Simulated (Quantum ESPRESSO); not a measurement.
**MoS2: zone-centre phonons and dielectric response under several settings**

```
Mo S
1.0
     3.16000    0.00000    0.00000
    -1.58000    2.73664    0.00000
     0.00000    0.00000   20.00000
Mo S
1 2
Direct
  0.33333 0.66667 0.50000
  0.66667 0.33333 0.57800
  0.66667 0.33333 0.42200
```

All runs used Quantum ESPRESSO 7.5; k mesh 10 × 10 × 1; given cell, atoms relaxed; no spin polarisation; cutoff 612 eV; occupations smeared at first, fixed for the response.

```tsv
level	potentials	lowest optical mode without the field (cm⁻¹)	highest optical mode without the field (cm⁻¹)	ε∞ (mean)	Born charge of atom 1 (e)
LDA	GBRV 1.5 LDA	?	?	?	?
PBE	GBRV 1.5 PBE	279	463	3.97	-0.71
PBEsol	GBRV 1.5 PBEsol	284	470	3.96	-0.77
```

Task: What stands in the row left open?

Result: Lowest optical mode without the field 287 cm⁻¹; highest optical mode without the field 472 cm⁻¹; ε∞ 3.96; Born charge of atom 1 -0.78 e.

Caveats: on a mesh that holds Γ this program's dielectric tensor can be off by some percent beyond the error of the mesh.

For the row left open. Caveat: the mesh is thin for the dielectric tensor, Born charges and intensities, which usually come out too large; on a mesh that holds Γ this program's dielectric tensor can be off by some percent beyond the error of the mesh.

Wall-clock times: LDA phonon run, 20 min; PBE phonon run, 20 min; PBEsol phonon run, 22 min. They ran on one thread of AMD EPYC 7R43 (Zen 3). This isn't a like-for-like benchmark. The hosts were shared with other jobs.
